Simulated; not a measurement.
Is this Mo3WSe8 structure stable?

The structure comes from a generated guess, relaxed at this level; another structure or a mixture of phases may lie lower.

These are results of DFT PBE, scalar-relativistic, plane waves, PAW, not measurements. Cutoff 420 eV, Γ-centred 12×12×1 mesh (12-atom cell), Gaussian smearing of 0.02 eV, no spin polarisation.

```
CELL_PARAMETERS angstrom
3.32070 0.00000 0.00000
-1.66035 2.87581 0.00000
0.00000 0.00000 30.33385
ATOMIC_POSITIONS crystal
Mo 0.66667 0.33333 0.50000
Mo 0.33333 0.66667 0.74955
Mo 0.33333 0.66667 0.25045
W 0.66667 0.33333 0.00000
Se 0.33333 0.66667 0.05532
Se 0.33333 0.66667 0.55501
Se 0.66667 0.33333 0.80456
Se 0.66667 0.33333 0.30547
Se 0.33333 0.66667 0.94468
Se 0.33333 0.66667 0.44499
Se 0.66667 0.33333 0.69453
Se 0.66667 0.33333 0.19544
```

The zero of energy is the elements' standard structures at the same level; no fitted shifts are applied.

Q: These tests were run: energy against the elements; phonons at Γ; elastic tensor. What do they show?

A:

```csv
test,result
energy against the elements,−0.653 eV/atom
phonons at Γ,lowest optical mode ≈0 cm⁻¹
elastic tensor,least eigenvalue 1 GPa
```

It fails none of these tests outright. Other phases of the system weren't compared here, so this isn't yet thermodynamic stability. Phonons away from Γ weren't computed. Undecided within the accuracy: phonons at Γ.

No dispersion correction is applied, so the spacing and binding between layers, chains or molecules are poorly described. Spin–orbit coupling, which can matter for W, is left out. The reference form of Se is held partly by dispersion forces, which this level lacks. The run for the phonons used a 12×12×1 k mesh. The run for the elastic tensor used a 12×12×1 k mesh.

Wall-clock times, where recorded: PBE single point (12 atoms), 36 s; PBE cell relaxation (2 runs, 12 atoms), 2.5 to 4.3 min each; PBE phonon run, 33 min; PBE elastic-constant run (12 atoms), 41 min. They ran on 4 threads of Intel Xeon at 2.5 GHz (Skylake/Cascade Lake). Launch command: `dft run input.yaml --threads 4 --pin off --max-ram 8192MiB --backend cpu --events-out ev --progress --plain --runs-dir out`. Each time covers all that its run computed. The hosts were shared, and the program was a development build.
